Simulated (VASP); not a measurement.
Input of a VASP 6.6.1 run:

INCAR

```
PREC = Accurate
ENCUT = 520
EDIFF = 1E-8
ISMEAR = -1
SIGMA = 0.03
LREAL = False
LASPH = True
NELM = 100
ALGO = Normal
ISIF = 2
LWAVE = False
LCHARG = False
GGA = PE
LEFG = True
NBANDS = 12
```

KPOINTS

```
regular mesh
0
Gamma
  13 13 13
```

File POSCAR:

```
Ga
1.0
   -1.6879774911      1.6879774911      1.6879774911
    1.6879774911     -1.6879774911      1.6879774911
    1.6879774911      1.6879774911     -1.6879774911
Ga
1
Direct
    0.0000000000      0.0000000000      0.0000000000
```

Potentials or basis: VASP PAW PBE potentials, release 64 (Ga_d).

Command:

```sh
$ cat potpaw_PBE.64/Ga_d/POTCAR > POTCAR
$ mpirun -np 1 vasp_std > vasp.out
```

Q: Estimate the pressure.

A: -0.2 GPa.

Q: Estimate the band gap on the k mesh.

A: None (metal or under the smearing width).

Electric field gradients, principal values (V/Å²):
| atom | Vxx | Vyy | Vzz |
| --- | --- | --- | --- |
| 1 Ga | -0.001 | -0.001 | 0.002 |

Run time: the VASP run behind this took 12 s of wall time on one MPI rank of Intel Xeon 6975P-C (Granite Rapids). The host was shared, so the time is rough.
